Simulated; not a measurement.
NiPt3 (P-6m2) at 2 levels of theory

One geometry, relaxed with PBE; plane waves with PAW potentials, scalar-relativistic. Collinear spin, ending at 1.6 μB a primitive cell. Gaps are the least over mesh and band path; pressure is positive in compression.

```cif
data_structure
_symmetry_space_group_name_H-M 'P-6m2'
_symmetry_Int_Tables_number 187
_cell_length_a 2.7455
_cell_length_b 2.7455
_cell_length_c 9.0330
_cell_angle_alpha 90.000
_cell_angle_beta 90.000
_cell_angle_gamma 120.000
_cell_volume 58.97
loop_
_atom_site_label
_atom_site_type_symbol
_atom_site_symmetry_multiplicity
_atom_site_Wyckoff_symbol
_atom_site_fract_x
_atom_site_fract_y
_atom_site_fract_z
_atom_site_occupancy
Ni1 Ni 1 b 0.00000 0.00000 0.50000 1
Pt1 Pt 1 a 0.00000 0.00000 0.00000 1
Pt2 Pt 2 h 0.33333 0.66667 0.26808 1
```

```tsv
level	cutoff (eV)	k mesh	gap (eV)	pressure (GPa)	largest moment (μB)
PBE	420	18×18×6	0	0.0	0.92
```

Q: What comes out on the same cell with PBEsol?

A:
```json
{"level": "PBEsol", "cutoff (eV)": "420", "k mesh": "18×18×6", "gap (eV)": "0", "pressure (GPa)": "-9.9", "largest moment (μB)": "0.91"}
```

Spin-orbit coupling matters for the bands of heavy elements and is left out.

The structure comes from a generated guess; another structure or a mixture of phases may lie lower.

Run times: 3 of the runs behind this (inputs of 4 atoms) needed 63 to 82 s of wall time each, on 4 threads of Arm Neoverse V1. For example: PBE cell relaxation, 65 s; PBEsol single point, 82 s. This isn't a like-for-like benchmark. The hosts were shared, so the times are rough. The program was a development build.
